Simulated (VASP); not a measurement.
TaSn:

```xyz
12
Lattice="5.8226 -0.0318 -0.0448 -2.9388 4.9831 0.0764 -0.0747 0.1040 9.4434" Properties=species:S:1:pos:R:3 pbc="T T T"
Ta   -0.1725    5.0489    9.3404
Ta    0.0653    4.8172    4.7434
Ta    1.5096    2.4800    0.0840
Ta    1.3724    2.5858    4.7821
Ta   -1.4520    2.5181    9.4666
Ta    4.2530    2.3485    4.6332
Sn   -0.0575    3.3988    2.3407
Sn   -0.0689    3.3170    7.0006
Sn    2.9086    1.6175    2.3768
Sn    3.0278    1.6883    7.0875
Sn   -0.0937    0.1390    9.3944
Sn    2.7348    4.9931    4.4639
```

The cell was built by a generator and needn't be a form met in nature.

| Property | Result |
| --- | --- |
| Program | VASP 6.6.1 |
| Task | relaxation of cell and atoms |
| Functional | PBE |
| Potentials or basis | VASP PAW PBE potentials, release 64 (Ta_pv, Sn_d) |
| Cutoff | 520 eV |
| k mesh | 5 × 5 × 3 |
| Occupations | gaussian, width 0.15 eV |
| Spin | no spin polarisation |

At the start: pressure 5.9 GPa; volume 22.76 Å³/atom.

Q: How do energy, volume and symmetry change on relaxing?

A: Over 21 steps the energy falls by 135.1 meV/atom and the volume is 23.41 Å³/atom (+2.9 %); space group P6/mmm (No. 191, to 0.05 Å).

Step by step:
| step | energy change (eV) | largest force (eV/Å) | pressure (GPa) | volume (Å³) |
| --- | --- | --- | --- | --- |
| 1 | 0.0000 | 3.2489 | 5.91 | 273.07 |
| 2 | -0.5902 | 0.8023 | -8.85 | 307.48 |
| 3 | -0.9972 | 1.1734 | -4.19 | 292.76 |
| 4 | -1.4333 | 0.8395 | 1.31 | 278.50 |
| 5 | -1.4475 | 0.7344 | 0.37 | 280.50 |
| 6 | -1.5307 | 0.5751 | 0.07 | 280.79 |
| 7 | -1.5615 | 0.4452 | -0.16 | 281.06 |
| 8 | -1.5941 | 0.3036 | 0.30 | 280.14 |
| 9 | -1.5995 | 0.3008 | 0.52 | 279.68 |
| 10 | -1.6067 | 0.1951 | -0.85 | 282.82 |
| 11 | -1.6081 | 0.2192 | -0.43 | 281.89 |
| 12 | -1.6179 | 0.0926 | -0.14 | 281.15 |
| 13 | -1.6191 | 0.0861 | -0.19 | 280.85 |
| 14 | -1.6182 | 0.0353 | 0.61 | 279.49 |
| 15 | -1.6196 | 0.0641 | 0.20 | 280.32 |
| 16 | -1.6206 | 0.0500 | 0.05 | 280.64 |
| 17 | -1.6206 | 0.0473 | 0.06 | 280.61 |
| 18 | -1.6206 | 0.0461 | 0.11 | 280.62 |
| 19 | -1.6207 | 0.0163 | -0.22 | 281.18 |
| 20 | -1.6208 | 0.0378 | -0.07 | 280.95 |
| 21 | -1.6210 | 0.0175 | -0.04 | 280.92 |

Final structure:
```
CELL_PARAMETERS angstrom
5.79461 -0.00162 -0.00058
-2.89854 5.01993 0.00185
0.00064 0.00268 9.65897
ATOMIC_POSITIONS crystal
Ta 0.49906 0.99287 0.99427
Ta 0.49802 0.99158 0.49428
Ta 0.49953 0.49326 0.99435
Ta 0.49803 0.49124 0.49424
Ta 0.99914 0.49324 0.99430
Ta 0.99834 0.49162 0.49426
Sn 0.33234 0.65966 0.24420
Sn 0.33302 0.65841 0.74424
Sn 0.66455 0.32574 0.24431
Sn 0.66511 0.32493 0.74430
Sn 0.99946 0.99359 0.99477
Sn 0.99785 0.99146 0.49362
```

Timing: the PBE cell relaxation behind this (12 atoms in its input) took 15 min (wall time) on 4 MPI ranks of Intel Xeon 6975P-C (Granite Rapids). The command was `mpirun -np 4 vasp_std > vasp.out`. The host was shared, so the time is rough.
